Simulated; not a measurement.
An ordered 6-atom cell of Al₂BSb₃ on the zincblende lattice (I-4m2), relaxed with r2SCAN. It is tetragonal, I-4m2 (No. 119); a = 4.123 Å, c = 18.019 Å in the conventional setting, 25.53 Å³ an atom. B is surrounded by 4 Sb at 2.41 Å; Sb is surrounded by 2 B at 2.41 Å and 2 Al at 2.63 Å; Al is surrounded by 4 Sb at 2.62–2.63 Å; Sb is surrounded by 4 Al at 2.62 Å.

```xyz
6
Lattice="-2.0616 2.0616 9.0097 2.0616 -2.0616 9.0097 2.0616 2.0616 -9.0097" Properties=species:S:1:pos:R:3 pbc="T T T"
B     0.0000    0.0000    0.0000
Sb    2.0616    0.0000    7.7625
Al    0.0000    0.0000    6.1241
Sb    0.0000    2.0616    4.5049
Al    0.0000    0.0000   11.8954
Sb    2.0616    0.0000    1.2472
```

The questions ask for values computed with an electronic-structure code on this geometry. The calculation is non-magnetic, and the structure need not be a phase that has been made.

Problem. What gap does PBE give, and where are the band edges?

Solution. With PBE the gap is 0.15 eV and direct, at Γ.

Problem. Estimate the gap with PBE+SOC on 8×8×8.

Solution. PBE+SOC gives a direct gap of 0.06 eV at Γ. (This is within a few times the smearing of 0.02 eV, so the filling near the edges can be smeared.) The gap differs by -0.09 eV from PBE's.

Problem. What does r2SCAN give for the gap (8×8×8 mesh)?

Solution. r2SCAN gives a direct gap of 0.32 eV at Γ. The gap differs by +0.17 eV from PBE's.

Only the levels marked +SOC include spin-orbit coupling.

Gaps or overlaps of about a tenth of an eV are at the limit of these meshes: between the points read a gap can be smaller or closed.

Small gaps with spin-orbit coupling can be splittings of inverted bands, not the fundamental gap; semilocal functionals often invert bands that the real crystal keeps in order.

Gaps under 0.1 eV (PBE+SOC) can't be told from a closed one: the bands may be in normal order or already inverted, which a gap's size doesn't show.

Cost: 5 timed runs behind this (inputs of 6 atoms) needed 17 s to 1.7 min of wall time each (median 78 s), on 4 threads of Intel Xeon at 2.5 GHz (Skylake/Cascade Lake). Of these: PBE band structure, 17 s; r2SCAN single point, 25 s; PBE relaxation, 81 s; r2SCAN relaxation, 1.7 min. Launch command: `dft run input.yaml --threads 4 --pin off --max-ram 6451MiB --backend cpu --events-out ev --progress --plain --runs-dir out`. This isn't a like-for-like benchmark. The hosts were shared, so the times are rough. The program was a development build.
